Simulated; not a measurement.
CsCl (NiAs type) (r2SCAN geometry), in the program:

```cif
data_structure
_symmetry_space_group_name_H-M 'P6_3/mmc'
_symmetry_Int_Tables_number 194
_cell_length_a 4.8169
_cell_length_b 4.8169
_cell_length_c 8.5136
_cell_angle_alpha 90.000
_cell_angle_beta 90.000
_cell_angle_gamma 120.000
_cell_volume 171.07
loop_
_atom_site_label
_atom_site_type_symbol
_atom_site_symmetry_multiplicity
_atom_site_Wyckoff_symbol
_atom_site_fract_x
_atom_site_fract_y
_atom_site_fract_z
_atom_site_occupancy
Cs1 Cs 2 a 0.00000 0.00000 0.00000 1
Cl1 Cl 2 c 0.33333 0.66667 0.25000 1
```

G0W0@PBE with 938 empty bands, a screening cutoff of 180 eV and a 6×6×2 mesh (PAW, contour deformation) gives 7.377 eV over the mesh points, from a PBE gap of 4.852 eV; it sums over 954 bands with 931 plane waves in the screening and a wave cutoff of 420 eV. G0W0 here is at a finite number of bands, screening cutoff and k mesh, not at the basis limit. The calculation is spin-unpolarised, and the structure need not be a phase that has been made.

(1) Estimate the gap with mesh 6×6×4, empty bands 277, screening cutoff 80 eV.

(2) Another run gave a Kohn-Sham gap of 4.852 eV and a G0W0 gap of 7.204 eV, summing over 404 bands with 373 plane waves in the screening and a wave cutoff of 420 eV. What was changed?

Results:

(1) 7.128 eV (-0.249 eV), from a Kohn-Sham gap of 4.852 eV.

(2) Empty bands 388, screening cutoff 100 eV. The counts of bands and plane waves show it.

The runs are scalar-relativistic, without spin-orbit coupling.

Time and hardware: 3 timed runs behind this (inputs of 4 atoms) took 45 s to 2 min of wall time each, on one NVIDIA H100 GPU, with 2 threads of AMD EPYC 7R13 (Zen 3). The hosts were shared, and the program was a development build.
